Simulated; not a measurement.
Settings compared: YAgGe

Launch command:

```bash
dft run input.yaml --threads 1 --pin off --max-ram 2560MiB --backend cpu --events-out ev --progress --plain --runs-dir out
```

Input:

```yaml
crystal:
  lattice:
    - [7.066713, 0.0, 0.0]
    - [-3.533356, 6.119953, 0.0]
    - [0.0, 0.0, 4.090043]
  atoms:
    - { symbol: Ag, position: [0.0, 0.0, 0.0] }
    - { symbol: "Y", position: [0.5867, 0.0, 0.0] }
    - { symbol: "Y", position: [0.4133, 0.4133, 0.0] }
    - { symbol: "Y", position: [0.0, 0.5867, 0.0] }
    - { symbol: Ge, position: [0.2467, 0.0, 0.5] }
    - { symbol: Ge, position: [0.7533, 0.7533, 0.5] }
    - { symbol: Ge, position: [0.0, 0.2467, 0.5] }
    - { symbol: Ag, position: [0.3333, 0.6667, 0.5] }
    - { symbol: Ag, position: [0.6667, 0.3333, 0.5] }
  symmetry: { tolerance: 0.0003 }
kpoints:
  mp_grid: { grid: [3, 3, 5], shift: [0, 0, 0] }
magnetization:
  spin_polarized: false
scf:
  occupations: { method: fermi_dirac }
hamiltonian:
  pseudopotentials: { kind: paw }
  xc: pbe
basis:
  ecutwfc: 420
output:
  forces: true
  stress: true
  eigenvalues: true
```

Origin of the cell: a known structure type with other elements, at an estimated volume, so it need not be a known compound.

The smearing width isn't typed, so it takes its default of 0.1 eV.

Output of this run (shortened):

```
Warning: the atoms were moved onto the symmetric positions of the space group found under crystal.symmetry.tolerance 3.0e-4 (fractional; no operation is sought that the atoms, as they stand i […]
Pseudopotentials: kind: paw
Pseudopotential: Ag, paw, valence charge 19, recommended cutoff 420 eV (normal), Ag.paw
Pseudopotential: Y, paw, valence charge 11, recommended cutoff 420 eV (normal), Y.paw
Pseudopotential: Ge, paw, valence charge 14, recommended cutoff 420 eV (normal), Ge.paw
Functional definition: PBE
  exchange = pbe_x(kappa = kappa, mu = beta*pi^2/3)
  correlation = pbe_c(beta = beta)
Crystal: 9 atoms, lattice volume = 176.886 Å³
Basis set: ecut = 420 eV, 3451 PW (Γ), exchange–correlation on 96×96×60 points (8 copies of the dense FFT grid, shifted against one another)
Bands: 80, of which v1, the nominal top of the filled ones, is band 66 counted from 1 (65 counted from 0)
Symmetry: 12 space group operations
[… 8 lines left out …]
Initial density: superposition of atomic densities (neutral atoms: chi_scale 0, normalization atom), corrected by the library's trained network
Functional: x = pbe(κ = 0.804, μ = 0.219515), c = pbe(β = 0.066725)
SCF iter   1: F=—  HF=-47206.054168 eV  Δρ=3.09e-3  dr2=2.44e-2
SCF iter   2: F=—  HF=-47206.055408 eV  Δρ=1.64e-3  dr2=6.78e-3
SCF iter   3: F=—  HF=-47206.055046 eV  Δρ=6.33e-4  dr2=1.60e-3
SCF iter   4: F=—  HF=-47206.054861 eV  Δρ=1.76e-4  dr2=4.29e-5
SCF iter   5: F=—  HF=-47206.054837 eV  Δρ=6.70e-5  dr2=1.01e-5
SCF iter   6: F=—  HF=-47206.054835 eV  Δρ=2.16e-5  dr2=8.37e-7
SCF iter   7: F=—  HF=-47206.054835 eV  Δρ=7.51e-6  dr2=9.27e-8
SCF iter   8: F=-47206.054835 eV  HF=-47206.054835 eV  Δρ=3.85e-6  dr2=2.56e-8
SCF 1 converged in 8 iterations: F = -47206.054835 eV  dr2 = 2.56e-8
SCF converged after 8 iterations
Free energy (F): -47206.054835 eV
Harris-Foulkes:  -47206.054835 eV  (|F-HF|=1.51e-8)
Internal energy: -47205.866009 eV  (E = F + TS)
E sigma→0 (E₀):  -47205.960422 eV
Entropy (-TS):   -0.188827 eV (-20.981 meV/atom)
Fermi energy:    14.547016 eV
--- Per-component energies (eV) ---
  E_band       = -1336.003360
  E_kinetic    = 2844.213315
  E_local      = -16279.062523  (includes V_loc(G=0)·N_el)
  E_nonlocal   = 1634.382623
  E_hartree    = 7147.484294
  E_xc         = -1311.984900
  E_vxc        = -1510.383725  (∫ρ·V_xc dr)
  E_paw        = -26233.724025  (= ΣΔE_a)
  E_vpaw       = -2320.106281  (= ΣTr[D̂ρ^β])
  E_aug_tail   = 0.001794  (compensation charges beyond the density's cutoff)
  E_ewald      = -15007.176587
  E_smearing   = -0.188827  (= −TS)
  Σ components = -47206.054835   (vs F -47206.054835, Δ=0.00e0)
--- Forces (eV/Å), atoms counted from 1 ---
  atom   1  Ag    -0.000000    -0.000000     0.000000
  atom   2  Y      0.222143    -0.000000     0.000000
  atom   3  Y     -0.111071    -0.192381     0.000000
  atom   4  Y     -0.111071     0.192381     0.000000
  atom   5  Ge     0.619521    -0.000000     0.000000
  atom   6  Ge    -0.309761    -0.536521     0.000000
  atom   7  Ge    -0.309761     0.536521     0.000000
  atom   8  Ag     0.000000    -0.000000     0.000000
  atom   9  Ag     0.000000    -0.000000     0.000000
  max |Σ_I F_I| component: 1.94e-16 eV/Å
--- Stress (GPa, compression-positive) ---
        8.733194       0.000000       0.000000
        0.000000       8.733194       0.000000
        0.000000       0.000000       8.413497
  P = ⅓ Tr σ = 8.6266 GPa (86.266 kbar)
```

The same input was run again with these changes:

1. `total_charge` default → 1; `hamiltonian.dispersion` default → d4
2. `scf.occupations.method` fermi_dirac → tetrahedron; `scf.lower_state_search` default → "off"
3. `scf.occupations.method` fermi_dirac → tetrahedron; `magnetization` { spin_polarized: false } → { spin_polarized: true } (starts: ferro); typed moments: Ag1 3, Y2 2, Y3 1, Y4 2, Ge5 3, Ge6 1, Ge7 1, Ag8 1, Ag9 1
4. `total_charge` default → 1

| run | end | SCF iterations | P (GPa) | max force component (eV/Å) | moment (μB) | ΔE(σ→0) (meV/atom) |
| --- | --- | --- | --- | --- | --- | --- |
| base | converged | 8 | 8.63 | 0.620 | – | 0 |
| 1 | converged | 10 | – | 0.393 | – | – |
| 2 | converged | 8 | 8.52 | 0.639 | – | -4.74 |
| 3 | converged | 16 | 8.52 | 0.639 | 0.00 | -4.74 |
| 4 | converged | 10 | – | 0.395 | – | – |

Energies are compared only where functional, datasets, charge and starting cell are the same.

Caveats of the base run: the k mesh is coarse if the cell is a metal.

Run 1: charged cell with a uniform background, whose pressure depends on convention; no moments, though an odd count or open d shells may carry them.
Run 2: forces and stress under tetrahedra may miss the slope of the energy.
Run 3: a starting moment was lost; forces and stress under tetrahedra may miss the slope of the energy.
Run 4: charged cell with a uniform background, whose pressure depends on convention; no moments, though an odd count or open d shells may carry them.

Time of the base run: 17 s on 1 thread of Intel(R) Xeon(R) Platinum 8375C CPU @ 2.90GHz (Ice Lake), on a shared host, peak memory 0.51 GiB, from the program's own first density.
